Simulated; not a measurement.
## TlCl: relaxation of cell and atoms

Computed with an electronic-structure code, DFT, PBE, PAW with the program's default frozen-core files, scalar-relativistic.

Command: `dft run input.yaml --threads 1 --pin off --max-ram 2048MiB --backend cpu --events-out ev --progress --plain --runs-dir out` The run took about 25 s on 1 thread of a shared machine.

```yaml
crystal:
  lattice:
    - [0.0, 2.6638903295, 2.6638903295]
    - [2.6638903295, 0.0, 2.6638903295]
    - [2.6638903295, 2.6638903295, 0.0]
  atoms:
    - { symbol: Tl, position: [0.0, 0.0, 0.0] }
    - { symbol: Cl, position: [0.5, 0.5, 0.5] }
kpoints:
  mp_grid: { grid: [12, 12, 12] }
scf:
  occupations: { method: fermi_dirac, width: 0.05 }
hamiltonian:
  xc: pbe
  pseudopotentials: { kind: paw }
output:
  forces: true
  stress: true
relax:
  f_tol: 0.005
  max_steps: 80
  cell: {}
```

No spin–orbit coupling, which matters for the heavy atoms here.

The cell is built from the rocksalt type as a first guess.

The cutoff is 420 eV; energies and pressures of the walk include the program's estimate of the Pulay term.

Each frame lists the cell vectors (Å), then Cartesian positions (Å); symmetry keeps all forces zero. Free energies count from the first step, -12523.0136 eV.

The walk took 11 evaluations in all; steps that aren't listed are left out.

Step 1: E = 0.0 meV, P = 47.70 GPa

```
cell 0.0000 2.6639 2.6639 2.6639 0.0000 2.6639 2.6639 2.6639 0.0000
Tl    0.0000    0.0000    0.0000
Cl    2.6639    2.6639    2.6639
```

Step 2: E = -1307.6 meV, P = 26.61 GPa

```
cell 0.0000 2.7938 2.7938 2.7938 0.0000 2.7938 2.7938 2.7938 0.0000
Tl    0.0000    0.0000    0.0000
Cl    2.7938    2.7938    2.7938
```

Step 3: E = -2079.3 meV, P = 13.55 GPa

```
cell 0.0000 2.9236 2.9236 2.9236 0.0000 2.9236 2.9236 2.9236 0.0000
Tl    0.0000    0.0000    0.0000
Cl    2.9236    2.9236    2.9236
```

Step 4: E = -2473.0 meV, P = 5.33 GPa

```
cell 0.0000 3.0535 3.0535 3.0535 0.0000 3.0535 3.0535 3.0535 0.0000
Tl    0.0000    0.0000    0.0000
Cl    3.0535    3.0535    3.0535
```

Step 5: E = -2575.9 meV, P = 0.76 GPa

```
cell 0.0000 3.1512 3.1512 3.1512 0.0000 3.1512 3.1512 3.1512 0.0000
Tl    0.0000    0.0000    0.0000
Cl    3.1512    3.1512    3.1512
```

Step 6:

```
cell 0.0000 3.1687 3.1687 3.1687 0.0000 3.1687 3.1687 3.1687 0.0000
Tl    0.0000    0.0000    0.0000
Cl    3.1687    3.1687    3.1687
```

Step 7: E = -2654.3 meV, P = 2.06 GPa (the cell of the step before, solved again on a basis chosen afresh, hence the jump)

Step 8: E = -2681.2 meV, P = 0.91 GPa

```
cell 0.0000 3.2174 3.2174 3.2174 0.0000 3.2174 3.2174 3.2174 0.0000
Tl    0.0000    0.0000    0.0000
Cl    3.2174    3.2174    3.2174
```

Step 9: E = -2689.0 meV, P = 0.13 GPa

```
cell 0.0000 3.2583 3.2583 3.2583 0.0000 3.2583 3.2583 3.2583 0.0000
Tl    0.0000    0.0000    0.0000
Cl    3.2583    3.2583    3.2583
```

Task: Give the energy, pressure of step 6.

Result: E = -2578.2 meV, P = 0.01 GPa
```
Tl    0.0000    0.0000    0.0000
Cl    3.1687    3.1687    3.1687
```

Task: How does the relaxation end?

Result: It converges, with a = 6.531 Å, b = 6.531 Å, c = 6.531 Å, α = 90.00°, β = 90.00°, γ = 90.00° (conventional cell, space group Fm-3m). The last solve (on a basis chosen afresh for the final cell, so its energy is not quite comparable) gives E = -2689.8 meV, P = 0.01 GPa:
```
cell 0.0000 3.2655 3.2655 3.2655 0.0000 3.2655 3.2655 3.2655 0.0000
Tl    0.0000    0.0000    0.0000
Cl    3.2655    3.2655    3.2655
```
